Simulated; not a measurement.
The cell of Sn₃C₂ is invented: species swapped into a database cell of Nb3Ga2 (P4/mbm, No. 127), with Sn on the Nb sites and C on the Ga sites. Lengths were set from tabulated atomic sizes, so they are only a guess.

```cif
data_structure
_symmetry_space_group_name_H-M 'P 1'
_symmetry_Int_Tables_number 1
_cell_length_a 7.5208
_cell_length_b 7.5208
_cell_length_c 3.8028
_cell_angle_alpha 90.000
_cell_angle_beta 90.000
_cell_angle_gamma 90.000
_cell_volume 215.10
loop_
_atom_site_label
_atom_site_type_symbol
_atom_site_fract_x
_atom_site_fract_y
_atom_site_fract_z
_atom_site_occupancy
Sn1 Sn 0.68000 0.18000 0.50000 1
Sn2 Sn 0.82000 0.68000 0.50000 1
Sn3 Sn 0.32000 0.82000 0.50000 1
Sn4 Sn 0.18000 0.32000 0.50000 1
Sn5 Sn 0.50000 0.50000 0.00000 1
Sn6 Sn 0.00000 0.00000 0.00000 1
C1 C 0.88000 0.38000 0.00000 1
C2 C 0.62000 0.88000 0.00000 1
C3 C 0.12000 0.62000 0.00000 1
C4 C 0.38000 0.12000 0.00000 1
```

The calculation used DFT PBE, scalar-relativistic, plane waves, PAW. Cutoff 420 eV, Gaussian smearing, Γ-centred meshes. Cell and atoms relax first on a coarse mesh, the cell is then made exact in the group found at 0.06 to 0.08 Å, and last on a converged mesh; the steps can't lower the symmetry of their start. No spin polarisation.

A guess keeps its type if space group and coordination stay and the shape of the cell changes little (axis ratios within about 15 %, angles within 6°); the volume may change.

**Question.** Will the relaxed cell still be of the starting type?

**Answer.** It doesn't keep its type. The symmetry stays P4/mbm (No. 127). The volume per atom grows by 2.5 %, from 21.5 to 22.0 Å³. The shortest distance goes from 2.55 Å (C–C) to 1.29 Å (C–C). The ratio c/a of the conventional cell changes by a factor of 0.83. Counting neighbours within 15 % of an atom's shortest distance, the start has C 3, Sn 6/12 and the end C 1, Sn 2/14. In detail, at the end Sn on a site of symmetry m2m has 2 C at 2.29 Å, 2 C at 3.30 Å and 6 Sn at 3.38 Å; Sn on a site of symmetry 4/m is surrounded by 10 Sn at 3.38 Å and 4 C at 3.61 Å; C has 1 C at 1.29 Å, 2 Sn at 2.29 Å, 2 Sn at 3.30 Å, 2 C at 3.38 Å, 2 Sn at 3.61 Å and 2 C at 3.62 Å.

```
CELL_PARAMETERS angstrom
8.07582 0.00000 0.00000
0.00000 8.07582 0.00000
0.00000 0.00000 3.37924
ATOMIC_POSITIONS crystal
Sn 0.80822 0.30822 0.50000
Sn 0.69178 0.80822 0.50000
Sn 0.19178 0.69178 0.50000
Sn 0.30822 0.19178 0.50000
Sn 0.50000 0.50000 0.00000
Sn 0.00000 0.00000 0.00000
C 0.94357 0.44357 0.00000
C 0.55643 0.94357 0.00000
C 0.05643 0.55643 0.00000
C 0.44357 0.05643 0.00000
```

Energies over the elements count from the elements' standard structures at the same level, with no fitted energy shifts. The references include grey tin.

**Question.** At what energy does it end?

**Answer.** +0.76 eV/atom. A positive value: parting into the elements would lower its energy.

The last run used a 4×4×10 mesh (in the run's order of axes) for its 10-atom cell and Gaussian smearing of 0.10 eV. The reference form of C is held partly by dispersion forces, which this level lacks. A later test with randomly moved atoms led to a structure 60 meV/atom lower, so this end is a saddle point or a shallow minimum. Another cell of the same search, in P4bm, lies 60 meV/atom lower, so this cell isn't the stable form at this level.

In counts of neighbours, a slash parts the counts of unlike sites.

Run times: 4 of the runs behind this (PBE cell relaxation; inputs of 10 atoms) took 74 s to 8.3 min of wall time each, on one thread of Arm Neoverse V2. Launch command: `dft run input.yaml --threads 1 --pin off --max-ram 2560MiB --backend cpu --events-out ev --progress --plain --runs-dir out`. The hosts were shared with other jobs. The program was a development build.
